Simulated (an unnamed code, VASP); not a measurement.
# One calculation of Ni, two programs

```xyz
2
Lattice="2.4918 0.0000 0.0000 -1.2459 2.1579 0.0000 0.0000 0.0000 4.0690" Properties=species:S:1:pos:R:3 pbc="T T T"
Ni    0.0000    1.4386    1.0173
Ni    1.2459    0.7193    3.0518
```

The cell was built by a generator and needn't be a form met in nature.

Alike in both runs: task relaxation of cell and atoms; functional RPBE; k mesh 14 × 14 × 8; occupations fermi-dirac, width 0.1 eV; no spin polarisation.

|  | VASP | unnamed code |
| --- | --- | --- |
| version | VASP 6.6.1 | unnamed code |
| potentials or method | VASP PAW PBE potentials, release 64 (Ni) | plane waves (420 eV) with PAW, scalar-relativistic |
| plane-wave cutoff (eV) | 600 | 420 |
| valence electrons in the cell | 20 | 36 |

```csv
,VASP,unnamed code,unnamed code less VASP
relaxed volume (Å³/atom),11.23,11.21,-0.018
relaxed cell length with the largest relative difference (Å),2.508,2.507,-0.0016
energy change over the relaxation (meV/atom),-4,-4,+0.2
```

The two sets of potentials don't hold the same shells in valence.

Caveats: the PAW data sets were made with another functional, which shifts forces and pressure a little (VASP); the run has no spin polarisation. Spin polarisation is off, so any magnetic state and its effect on volume and gap are missing.

Run times:

- unnamed code: 7.7 s of wall time on 2 threads of an Arm Neoverse V2.

Each time is that of a single run on a shared host, so it is rough. The unnamed code's time covers its whole relaxation, of 7 steps. The unnamed code was a development build.
